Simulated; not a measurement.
**Li₇CoO₄**

Li₇CoO₄ is taken as a cell of a measured crystal with one cation replaced (not relaxed), 12 atoms in the cell. One Li of COD entry 4121514 is replaced by Co, with no charge compensation. All atoms are displaced slightly at random. Forces or pressure are large, so the cell is far from its computed equilibrium.

```yaml
crystal:
  lattice:
    - [0.00000, 4.61400, 4.61400]
    - [4.61400, 0.00000, 4.61400]
    - [2.30700, 2.30700, 0.00000]
  atoms:
    - { symbol: Li, position: [0.13418, 0.11685, 0.25387] }
    - { symbol: Li, position: [0.12703, 0.62762, 0.25132] }
    - { symbol: Li, position: [0.64551, 0.12146, 0.23013] }
    - { symbol: Co, position: [0.63794, 0.62313, 0.21282] }
    - { symbol: Li, position: [0.37458, 0.37205, 0.74832] }
    - { symbol: Li, position: [0.38004, 0.87358, 0.72982] }
    - { symbol: Li, position: [0.87038, 0.37333, 0.75348] }
    - { symbol: Li, position: [0.87762, 0.87916, 0.74933] }
    - { symbol: O, position: [0.25505, 0.25262, 0.51608] }
    - { symbol: O, position: [0.25225, 0.75130, 0.49857] }
    - { symbol: O, position: [0.74913, 0.25480, 0.48513] }
    - { symbol: O, position: [0.75043, 0.74140, 0.50987] }
```

Atoms are numbered from 1 in the order listed.

Level of theory: DFT, PBE, PAW, plane waves, scalar-relativistic (development build ahead of 0.2.0).

```yaml
Plane-wave_cutoff: 420 eV
k-point_mesh: 2×2×4 (Γ-centred)
Occupations: Fermi–Dirac smearing, 0.01 eV
Valence_electrons: 62
```

Site moments are integrals over atomic spheres and don't add up to the total.

A semilocal functional without U tends to delocalise d and f electrons, and can give a metal where the real compound is an insulator. With one magnetic atom in the cell its copies can only be parallel; orders in a larger cell may lie lower.

The mesh is coarse, so energy differences (and at times their sign) aren't converged.

The order of the states may change once the cell relaxes. Orders that need a larger cell or non-collinear spins weren't tried.

Q: Predict the lowest-energy solution among 8 converged runs.

A: Spin-polarised, site moments Co4 1.66 μB, total 2.00 μB per cell, no gap on the k-mesh.

Q: By how much does the spin-unpolarised solution lie above it?

A: 53.2 meV/atom (0.64 eV per cell); the unpolarised solution has no gap on the mesh and a pressure of 6.4 GPa against 7.9 GPa.

Time and hardware: of two timed runs behind this (inputs of 12 atoms), the shorter took 1.7 s of wall time and the longer 5.6 s, on 4 threads of Arm Neoverse V1. Launch command: `dft run input.yaml --threads 4 --pin off --max-ram 9216MiB --backend cpu --events-out ev --progress --plain --runs-dir out`. The hosts were shared with other jobs, which can slow a run.
